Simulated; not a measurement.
Method: DFT PBE, scalar-relativistic, plane waves, PAW. All cells share a 420 eV cutoff and Γ-centred k meshes spaced at most about 0.3 Å⁻¹ (about 0.25 or finer for metals, 2π included). No spin polarisation.

Each guess is relaxed in cell and atoms at zero pressure, on a coarse mesh first where it starts far from rest and then on a converged one. The steps can't lower the symmetry of the start, but it can rise. Energies are static (0 K, no zero-point motion).

Two unrelaxed guesses for SiGeF₆:

Guess 1.

```
Si Ge F
1.0
     4.70838    0.00000    0.00000
     0.00000    2.90284    5.01532
     0.00000   -2.90284    5.01532
Si Ge F
1 1 6
Direct
  0.50000 0.66868 0.66868
  0.00000 0.83206 0.83206
  0.00000 0.33812 0.83266
  0.00000 0.83266 0.33812
  0.00000 0.33291 0.33291
  0.50000 0.15949 0.66991
  0.50000 0.66991 0.15949
  0.50000 0.16616 0.16616
```

Guess 2.

```
Si Ge F
1.0
     4.73079    0.00000    0.00000
     0.00000    4.73079    0.00000
     0.00000    0.00000    4.73079
Si Ge F
1 1 6
Direct
  0.50000 0.50000 0.50000
  0.00000 0.00000 0.00000
  0.64387 0.00000 0.00000
  0.35613 0.00000 0.00000
  0.00000 0.64387 0.00000
  0.00000 0.35613 0.00000
  0.00000 0.00000 0.64387
  0.00000 0.00000 0.35613
```

Task: Where do they end, and which end is lower?

Result: Guess 1 ends lower, by 0.48 eV/atom. Guess 1: Amm2 at 17.1 Å³/atom → Amm2 at 18.1 Å³/atom; Guess 2: Pm-3m at 13.2 Å³/atom → Pm-3m at 27.7 Å³/atom. Counting F atoms around Ge and Si (those within 1.25 times the shortest such distance or 1.15 times the sum of covalent radii, 1.27 where that leaves under three; the shortest distance is added where it exceeds 1.18 times the sum of covalent radii), the end of guess 1 has Si 2, Ge 2 and the end of guess 2 has Si 24 from 4.4 Å, Ge 6. End of guess 1. Conventional cell: a = 4.512 Å, b = 4.389 Å, c = 14.629 Å. Around Si lie 2 F at 1.64 Å and 6 F at 2.43–2.50 Å; Ge is surrounded by 2 F at 1.89 Å and 2 F at 2.36 Å; F on a site of symmetry m is surrounded by 1 Ge at 1.89 Å, 2 F at 2.15–2.24 Å, 2 Si at 2.50 Å and 5 F at 2.56–2.73 Å; 3 more sites not described. End of guess 2. Conventional cell: a = 6.050 Å. Si is surrounded by 24 F at 4.45 Å (long against the sum of covalent radii); Ge is surrounded by 6 F at 1.82 Å; F has 1 Ge at 1.82 Å, 1 F at 2.42 Å, 4 F at 2.57 Å, 1 F at 3.63 Å, 1 Ge at 4.23 Å and 4 Si at 4.45 Å.

Ends held by symmetry can be saddle points. Weakly bound directions are ill-defined at this level, which has no dispersion term (Amm2, Pm-3m), and this can change margins and order among such cells. Si stands nearly free of neighbours here, and without spin polarisation the energy of such atoms comes out too high.
